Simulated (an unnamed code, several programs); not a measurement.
K2PdBr6, vacancy-ordered double perovskite, relaxed with PBE in the unnamed code (plane waves, PAW): the symmetry is Fm-3m (No. 225, cubic); conventional cell a = 10.516 Å, 32.30 Å³ an atom. K is surrounded by 12 Br at 3.72 Å; Pd is surrounded by 6 Br at 2.50 Å; Br is surrounded by 1 Pd at 2.50 Å and 4 K at 3.72 Å. The cell was then scaled with its shape and fractional coordinates held, which makes it stiffer than a relaxed compression. Computed, not measured; no magnetism was allowed, and whether the structure is a known phase isn't checked.

```csv
V (Å³/atom),E (meV/atom)
30.364,11.92
31.333,2.83
32.302,0.00
34.240,9.11
```

Question: Pass a cubic E = c₀ + c₁u + c₂u² + c₃u³, with u = V − 32.060 Å³, through these points.

Answer: c₀ = 0.18, c₁ = -1.423, c₂ = 2.933, c₃ = -0.1836 (meV and Å³).

Question: Where is the minimum, and what bulk modulus follows?

Answer: dE/du = 0 at u = +0.248, so V₀ = 32.31 Å³. B = V₀ d²E/dV² = 32.31 × (2c₂ + 6c₃u) = 32.31 × 5.592 = 181 meV/Å³, and 1 meV/Å³ is 0.16022 GPa: 29 GPa. A third-order Birch-Murnaghan fit to all five points gives 32.31 Å³ and 29 GPa.

Question: Predict the energy and the pressure at the withheld volume, 33.271 Å³.

Answer: With u = +1.211: E ≈ 2.43 meV and P = −dE/dV ≈ -0.78 GPa. The run gives 2.39 meV and, from its stress, -0.78 GPa.

Timing: 5 of the runs behind this (PBE single point; inputs of 9 atoms) took 3 to 3.6 s of wall time each (median 3.5 s), on 2 threads of Arm Neoverse V2. Launch command: `dft run input.yaml --threads 2 --pin off --max-ram 3686MiB --backend cpu --events-out ev --progress --plain --runs-dir out`. The hosts were shared with other jobs. The unnamed code was a development build.
